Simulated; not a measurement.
**ScPt (element-swapped structure): how the settings move a single-point run**

How sensitive is a single-point run of ScPt (element-swapped structure) to its settings? A reference run comes first, then four runs with altered input.

Computed with an electronic-structure code (reference: DFT r2SCAN, plane waves, PAW, scalar-relativistic, no spin polarisation, unless a step's input says otherwise).

### 1 The structure to begin with

It takes space group Pm-3m (No. 221, cubic). The conventional cell has a = 3.287 Å, b = 3.287 Å, c = 3.287 Å, α = 90.00°, β = 90.00°, γ = 90.00°. Sc (site symmetry m-3m) is surrounded by 8 Pt at 2.85 Å. Pt (site symmetry m-3m) is surrounded by 8 Sc at 2.85 Å.

As a file:

```xyz
2
Lattice="3.2874 0.0000 0.0000 0.0000 3.2874 0.0000 0.0000 0.0000 3.2874" Properties=species:S:1:pos:R:3 pbc="T T T"
Sc    1.6437    1.6437    1.6437
Pt    0.0000    0.0000    0.0000
```

### 2 Reference

Input file input.yaml:

```yaml
crystal:
  lattice:
    - [3.287388, 0.0, 0.0]
    - [0.0, 3.287388, 0.0]
    - [0.0, 0.0, 3.287388]
  atoms:
    - { symbol: Sc, position: [0.5, 0.5, 0.5] }
    - { symbol: Pt, position: [0.0, 0.0, 0.0] }
  symmetry: { tolerance: 0.0003 }
kpoints:
  mp_grid: { grid: [6, 6, 6], shift: [0, 0, 0] }
magnetization:
  spin_polarized: false
scf:
  occupations: { method: gaussian, width: 0.1575 }
hamiltonian:
  pseudopotentials: { kind: paw }
  xc: r2scan
basis:
  ecutwfc: 500
output:
  forces: true
  stress: true
  eigenvalues: true
```

Run with:

```console
> dft run input.yaml --threads 1 --pin off --max-ram 2560MiB --backend cpu --events-out ev --progress --plain --runs-dir out
```

### 3 Changed: ecutwfc 22.0 Ry

Changes to input.yaml since step 2:

```diff
@@ -19,3 +19,3 @@
 basis:
-  ecutwfc: 500
+  ecutwfc: "22.0 Ry"
 output:
```

### 4 Changing settings: occupations.method tetrahedron, xc_grid 1, width left out

Changes to input.yaml since step 2:

```diff
@@ -14,3 +14,3 @@
 scf:
-  occupations: { method: gaussian, width: 0.1575 }
+  occupations: { method: tetrahedron }
 hamiltonian:
@@ -20,2 +20,3 @@
   ecutwfc: 500
+  xc_grid: 1
 output:
```

### 5 Variant: xc rpbe

Changes to input.yaml since step 2:

```diff
@@ -17,3 +17,3 @@
   pseudopotentials: { kind: paw }
-  xc: r2scan
+  xc: rpbe
 basis:
```

### 6 Changing settings: scf.algorithm direct_min

Changes to input.yaml since step 2:

```diff
@@ -15,2 +15,3 @@
   occupations: { method: gaussian, width: 0.1575 }
+  algorithm: direct_min
 hamiltonian:
```

What does the calculation give? Wanted: for each run, ending; energy change; pressure; gap; force.

As calculated:

| run | ending | energy change | pressure (GPa) | gap (eV) | force (eV/Å) | cycles | time |
| --- | --- | --- | --- | --- | --- | --- | --- |
| reference | converged | 0 | -1.1 | 0.00 | 0.00 | 7 | 2 s |
| 1: ecutwfc 22.0 Ry | converged | +103.8 meV/atom | -1.0 | 0.00 | 0.00 | 7 | 1.3 s |
| 2: occupations.method tetrahedron, xc_grid 1, width left out | converged | +29.3 meV/atom (σ→0) | -0.6 | 0.00 | 0.00 | 7 | 1.6 s |
| 3: xc rpbe | converged | not comparable | 4.7 | 0.00 | 0.00 | 6 | 1.1 s |
| 4: scf.algorithm direct_min | converged | 0.0 meV/atom | -1.1 | 0.00 | 0.00 | 6 | 4.9 s |

Residual by cycle in the longest SCF loop of each run; runs are numbered as in the table. The quantity is the density residual dr2, in eV.

| cycle | reference | run 1 | run 2 | run 3 | run 4 |
| --- | --- | --- | --- | --- | --- |
| 1 | 0.247 | 0.23 | 0.271 | 0.00278 | 0.234 |
| 2 | 0.0192 | 0.0231 | 0.0162 | 4.7e-4 | 0.0243 |
| 3 | 0.0012 | 7.4e-4 | 0.00178 | 3.5e-5 | 0.00178 |
| 4 | 6.7e-4 | 7.2e-4 | 8.1e-4 | 4.1e-7 | 3.8e-6 |
| 5 | 1.7e-5 | 2.7e-5 | 1.7e-5 | 1.7e-9 | 1.1e-7 |
| 6 | 7.2e-7 | 1.4e-6 | 5.2e-7 | 1.3e-11 | 1.4e-8 |
| 7 | 2.9e-8 | 2.8e-8 | 2.9e-8 | - | - |

**Reading.** Run 1 ran under the cutoff that the potentials recommend, as the log warns, so basis error is mixed into its values. Of the variants the dearest is «scf.algorithm direct_min» (4.9 s), the cheapest «xc rpbe» (1.1 s), on a shared host.

Caveats on the reference run: it is run without spin, though an odd electron count or open d shells could carry moments; its mesh is coarse for a cell with so small a gap or none; the structure is made up and not relaxed.

Run times: 5 timed runs behind this (inputs of 2 atoms) took 1.1 to 4.9 s of wall time each (median 1.6 s), on one thread of Intel Xeon Platinum 8375C (Ice Lake). The machines were shared, and the program was a development build.
